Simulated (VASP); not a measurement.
Runs of VASP 6.6.1 on LiSi2. Symmetry: P6_3/mmc, No. 194, hexagonal system. Conventional cell: a = 3.634 Å, b = 3.634 Å, c = 5.891 Å, α = 90.00°, β = 90.00°, γ = 120.00°. Li (site symmetry -6m2) has 6 Si at 2.37 Å as nearest neighbours. Si (site symmetry 3m) is surrounded by 4 Si at 2.22 Å and 3 Li at 2.37 Å. The cell was built by a generator and needn't be a form met in nature.

```tsv
task	cell	k mesh	cutoff (eV)	gap on the mesh (eV)	pressure (GPa)	relaxed volume (Å³/atom)
relaxation of cell and atoms	relaxed	6 × 6 × 4	600	none	-0.2	14.98
single point	P6_3/mmc, 14.93 Å³/atom	12 × 12 × 8	520	none	-	-
single point	P6_3/mmc, 15.0 Å³/atom	6 × 6 × 4	520	none	-	-
relaxation of cell and atoms	relaxed	12 × 12 × 8	600	none	0.0	(a)
```

Alike in all rows: level PBE; potentials or basis VASP PAW PBE potentials, release 64 (Li_sv, Si); no spin polarisation; smearing gaussian 0.1 eV.

Task: Fill in the values left out.

Result: (a) 14.92.

Caveats: the cutoff is under 1.25 times the usual one of these potentials, so pressure, stress and relaxed cells hold a basis-set (Pulay) error; the volume moved by over 15 % at a fixed basis, so the end points are rough (some runs).

A gap of «none» marks a metal or a gap under the smearing width.

Wall time of the runs with 6 atoms in the input: PBE single point (2 runs), 25 s to 2.4 min each; PBE cell relaxation (2 runs), 5.2 to 7.6 min each. They ran on one MPI rank of Intel Xeon 6975P-C (Granite Rapids). Launch command: `mpirun -np 1 vasp_std > vasp.out`. The times give a sense of scale, and aren't a controlled comparison. The hosts were shared with other jobs.
